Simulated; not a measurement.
An input:

```yaml
crystal:
  lattice:
    - [0.0, 2.2536788592, 2.2536788592]
    - [2.2536788592, 0.0, 2.2536788592]
    - [2.2536788592, 2.2536788592, 0.0]
  atoms:
    - { symbol: Cd, position: [0.0, 0.0, 0.0] }
hamiltonian:
  xc: pbe
  pseudopotentials:
    kind: paw
    paw:
      Cd: "pseudopotentials/Cd.paw"
basis:
  ecutwfc: 420
  fft_grid_basis: typed
kpoints:
  mp_grid: { grid: [20, 20, 20], shift: [0, 0, 0] }
magnetization:
  spin_polarized: false
scf:
  occupations: { method: fermi_dirac, width: 0.1 }
output:
  stress: true
```

Terminal output

```
Engine: dft, x86_64-unknown-linux-gnu
Pseudopotentials: kind: paw
Pseudopotential: Cd, paw, valence charge 20, recommended cutoff 420 eV (normal) 
Functional definition: PBE
  parameter kappa = 0.804
  parameter beta = 0.06672455060314922
  exchange = pbe_x(kappa = kappa, mu = beta*pi^2/3)
  correlation = pbe_c(beta = beta)
Crystal: 1 atoms, lattice volume = 22.893 Å³
Basis set: ecut = 420 eV, 459 PW (Γ)
Bands: 14, of which v1, the nominal top of the filled ones, is band 10 counted from 1 (9 counted from 0)
Symmetry: 48 space group operations
Space group: Fm-3m (ITA 225), of the structure as read, at distance tolerance 2.8e-5 Å
k-points: 256 of 8000
Non-local potential: Cd, projectors of the file, l = 0: 3, l = 1: 2, l = 2: 2, l = 3: 1
PAW form: soft (Blöchl's): semilocal exchange-correlation on the pseudo side does not see the compensation charge
PAW one-centre angular grid: Cd, 590 points (default); XC on 64 Gauss nodes
Initial density: superposition of atomic densities (neutral atoms: chi_scale 0, normalization atom), corrected by the library's trained network
Initial wavefunctions: pseudopotential atomic-orbital guess
Functional: x = pbe(κ = 0.804, μ = 0.2195149727645171), c = pbe(β = 0.06672455060314922)
SCF iter   1: F=—  HF=-8254.451794 eV  |F-HF|=—  |Δ(HF+E_count)|=         —  Δρ=4.24e-4  dr2=1.81e-5  ethr=1.77e-3  ⟨swp⟩=5.2  Hψ=18201  notcnv=0
SCF iter   2: F=—  HF=-8254.451946 eV  |F-HF|=—  |Δ(HF+E_count)|=   1.52e-4  Δρ=2.78e-4  dr2=8.38e-6  ethr=9.06e-8  ⟨swp⟩=2.4  Hψ=8316  notcnv=0
SCF iter   3: F=—  HF=-8254.451965 eV  |F-HF|=—  |Δ(HF+E_count)|=   1.92e-5  Δρ=8.20e-5  dr2=1.28e-6  ethr=4.19e-8  ⟨swp⟩=2.0  Hψ=5156  notcnv=0
iter 4 did not close the SCF: its close was put off for the readings that it lacked (scf_convergence_deferred on its scf_iter line)
SCF iter   4: F=-8254.451965 eV  HF=-8254.451965 eV  |F-HF|=1.10e-8  |Δ(HF+E_count)|=   4.65e-7  Δρ=1.63e-5  dr2=4.13e-8  ethr=6.39e-9  ⟨swp⟩=2.0  Hψ=4895  notcnv=0
iter 5 did not close the SCF: its close was put off for the readings that it lacked (scf_convergence_deferred on its scf_iter line)
SCF iter   5: F=-8254.451965 eV  HF=-8254.451965 eV  |F-HF|=4.30e-9  |Δ(HF+E_count)|=  7.28e-12  Δρ=4.85e-6  dr2=4.37e-9  ethr=2.06e-10  ⟨swp⟩=2.0  Hψ=5130  notcnv=0
SCF iter   6: F=-8254.451965 eV  HF=-8254.451965 eV  |F-HF|=2.36e-10  |Δ(HF+E_count)|=   1.50e-9  Δρ=1.06e-6  dr2=2.53e-10  ethr=2.19e-11  ⟨swp⟩=2.0  Hψ=10296  notcnv=0
SCF 1 converged in 6 iterations: F = -8254.451965 eV  dr2 = 2.53e-10
SCF converged after 6 iterations
Free energy (F): -8254.451965 eV
Harris-Foulkes:  -8254.451965 eV  (|F-HF|=2.36e-10)
Internal energy: -8254.440225 eV  (E = F + TS)
E sigma→0 (E₀):  -8254.446095 eV
Entropy (-TS):   -0.011740 eV (-11.740 meV/atom)
Fermi energy:    13.546226 eV
--- Per-component energies (eV) ---
  E_band       = -412.739909
  E_kinetic    = 504.613196
  E_local      = -3016.205886  (includes V_loc(G=0)·N_el)
  E_nonlocal   = 32.145097
  E_hartree    = 1413.630880
  E_xc         = -176.945006
  E_vxc        = -221.913475  (∫ρ·V_xc dr)
  E_paw        = -4082.228825  (= ΣΔE_a)
  E_vpaw       = -538.639436  (= ΣTr[D̂ρ^β])
  E_aug_tail   = 0.000014  (compensation charges beyond the density's cutoff)
  E_ewald      = -2929.449694
  E_smearing   = -0.011740  (= −TS)
  E_closure    = -0.000000  (closes the sum)
  Σ components = -8254.451965   (vs F -8254.451965, Δ=0.00e0)
--- Stress (GPa, compression-positive) ---
       -0.140099      -0.000000      -0.000000
       -0.000000      -0.140099      -0.000000
        0.000000      -0.000000      -0.140099
  P = ⅓ Tr σ = -0.1401 GPa (-1.401 kbar)
```

Timing: the PBE equation of state behind this took 8.5 s (wall time) on one thread (processor not recorded). The program was a development build.
